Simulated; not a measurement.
The cell below belongs to a search over invented structures; it isn't taken from experiment.

Input and command of a plane-wave DFT calculation:

```yaml
crystal:
  lattice:
    - [2.8591150876, 0.0, 0.0]
    - [0.0, 2.8591150876, 0.0]
    - [0.0, 0.0, 14.5996220328]
  atoms:
    - { symbol: Al, position: [0.0, 0.0, 0.0] }
    - { symbol: Al, position: [0.0, 0.0, 0.2038594944] }
    - { symbol: Al, position: [0.0, 0.0, 0.3987254511] }
    - { symbol: Al, position: [0.0, 0.0, 0.6012745489] }
    - { symbol: Al, position: [0.0, 0.0, 0.7961405056] }
    - { symbol: Co, position: [0.5, 0.5, 0.3019812336], spin: 0.46 }
    - { symbol: Co, position: [0.5, 0.5, 0.6980187664], spin: 0.46 }
    - { symbol: Ni, position: [0.5, 0.5, 0.10178223] }
    - { symbol: Ni, position: [0.5, 0.5, 0.5] }
    - { symbol: Ni, position: [0.5, 0.5, 0.89821777] }
basis:
  ecutwfc: 420
kpoints:
  mp_grid: { grid: [14, 14, 4] }
hamiltonian:
  xc: pbe
scf:
  occupations: { method: gaussian, width: 0.1 }
output:
  forces: true
  stress: true
  eigenvalues: true
  populations: true
  write_density: true
  write_potential: true
  elf: true
  volumetric_format: npy
magnetization:
  spin_polarized: true
relax:
  adjacent_minimum: "off"
  f_tol: 0.01
  max_steps: 80
  cell: { stress_tol: 0.05 }
```

```bash
dft run input.yaml --threads 4 --pin off --max-ram 8192MiB --backend cpu --events-out ev --progress --plain --runs-dir out
```

Processor: Arm Neoverse V1, 4 threads, on a host shared with other jobs.

Question: How long does it run, and how much memory does it take?

Answer: About 3.7 min, peak memory 1.4 GiB. It solves 63 bands at 108 k points (after reduction by symmetry) with about 2325 plane waves (on the last cell), in 68 SCF iterations over 5 ionic steps.
